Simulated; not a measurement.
## Self-consistent states of KYbS2 in the NaFeO2-type structure

Computed with an electronic-structure code (plane waves, PAW): PBE+U, U_eff = 7.0 eV (Dudarev form) on Yb f, fully localised double counting, scalar-relativistic datasets, 420 eV, PAW set soft_2, 6×6×6 mesh, Gaussian smearing of 0.05 eV.

```
K Yb S
1.0
     1.98799    1.14777    7.21716
    -1.98799    1.14777    7.21716
     0.00000   -2.29553    7.21716
K Yb S
1 1 2
Direct
  0.50000 0.50000 0.50000
  0.00000 0.00000 0.00000
  0.26670 0.26670 0.26670
  0.73330 0.73330 0.73330
```

The cell is an idealised prototype at the compound's measured volume; the real structure may be a distorted variant.

Cell and atoms stay fixed, and the cell was started in 11 ways, without spin–orbit coupling. The starts were built for 13 f electrons on Yb, a formal count that the converged states needn't keep. Starting moments of the plain starts: Yb2 1.00 μB (atoms counted from 1).

Energies count from the lowest free state found; constrained states (a lock kept on the moments, or spin off) can lie above or below free ones. A natural orbital (eigenvector of a shell's occupation matrix) is counted as filled above 0.75 (0.9 in a metal) and as partly filled from 0.35 up to that; ↑ and ↓ are the spin channels.

```tsv
state	reached from	ΔE (meV/atom)	gap (eV)	P (GPa)	cell spin moment (μB)	site spin moments (μB)	shell filling	Hubbard energy (eV/cell)	flags
1	random orbitals: pairs of harmonics, high spin (draw 3); from atoms, symmetry kept, no search; random orbitals: single harmonics, high spin (draw 1); 4 more	0.0	0.52	1.3	1.00	Yb 0.94	Yb 7↑ 6↓, 13.05 e	0.33	–
2	random orbitals: single harmonics, high spin (draw 6)	93.5	metal	2.1	0.94	Yb 0.80	Yb 7↑ 6↓, 13.19 e	0.66	possible saddle point
3	random orbitals: single harmonics, high spin (draw 4); random orbitals: random mixtures, high spin (draw 2); typed shells with each spin channel wholly full or empty (7+7 electrons), held until the density converged	131.5	metal	3.6	0.00	under 0.05	Yb 7↑ 7↓, 13.74 e	0.87	starting moments lost, possible saddle point
```

The lowest free state (state 1) has a gap of 0.52 eV and a whole-number cell moment of 1 μB, as a collinear insulator must have. Its natural occupations are Yb2 spin up: 1.00 1.00 1.00 1.00 1.00 1.00 1.00; Yb2 spin down: 0.07 1.00 1.00 1.00 1.00 1.00 1.00. The Hubbard potential on a natural orbital is U(½ − λ), so on Yb2 an orbital at λ = 1.00 is pushed 6.5 eV below one at λ = 0.07 of the same spin (U × 0.93). The gap is 0.52 eV; it is smaller, since bands have width and a band edge can belong to other orbitals than these.

State 2 lies 93.5 meV/atom higher, or 0.37 eV per cell. It has no gap on the mesh (a metal); natural occupations Yb2 spin up: 1.00 1.00 1.00 1.00 1.00 1.00 1.00; Yb2 spin down: 0.21 1.00 1.00 1.00 1.00 1.00 1.00. Both fill the same number of orbitals in each spin, so they differ in which orbitals are filled. With J = 0 the Hubbard energy is (U/2) Σ λ(1 − λ), a penalty on fractional natural occupations. The sums Σ λ(1 − λ) over the cell's shells are 0.09 for state 1 and 0.19 for state 2, which at U/2 = 3.50 eV give 0.33 and 0.66 eV per cell. Of the difference of 0.37 eV per cell, the Hubbard term gives 0.34 eV and all other terms 0.03 eV, so most of it is the Hubbard term. The other terms are taken on each state's own density, so they aren't the result of a run without U.

State 3 lies 131.5 meV/atom higher, or 0.53 eV per cell. It has no gap on the mesh (a metal); natural occupations Yb2 spin up: 0.92 0.98 0.98 1.00 1.00 1.00 1.00; Yb2 spin down: 0.92 0.98 0.98 1.00 1.00 1.00 1.00. The shells hold other numbers of electrons (13.74 in state 3, 13.05 in state 1; filled orbitals 14 against 13): the states differ in the valence of the ion. Which valence lies lower hangs on U, the functional and the spin–orbit coupling left out, so this order may be an artefact of the level. Its Hubbard energy is 0.87 eV per cell, against 0.33 eV in state 1. Of the difference of 0.53 eV per cell, the Hubbard term gives 0.55 eV and all other terms -0.02 eV, so the Hubbard term alone decides the order: the other terms favour state 3.

With one Yb ion in the cell, Yb moments can't oppose each other.

In the lowest free state the fixed cell carries a pressure of 1.3 GPa (the cell is smaller than this level of theory would relax to); relaxing would change energies and could change the order of close states.

Other starts might reach a lower state still. For metallic states the mesh is coarse, so energy differences carry some meV/atom. Spin–orbit coupling is left out, although for these shells it is strong enough to reorder states. The value of U was drawn from a range and not derived for this compound; another value can change gaps, moments and the order of states. A gap on the mesh alone may shrink between mesh points.

Time and hardware: 11 timed runs behind this (inputs of 4 atoms) needed 7.4 s to 3.9 min of wall time each (median 60 s), on 4 threads of Arm Neoverse V1. Launch command: `dft run input.yaml --threads 4 --pin off --max-ram 6144MiB --backend cpu --events-out ev --progress --plain --runs-dir out`. The hosts were shared, so the times are rough. The program was a development build.
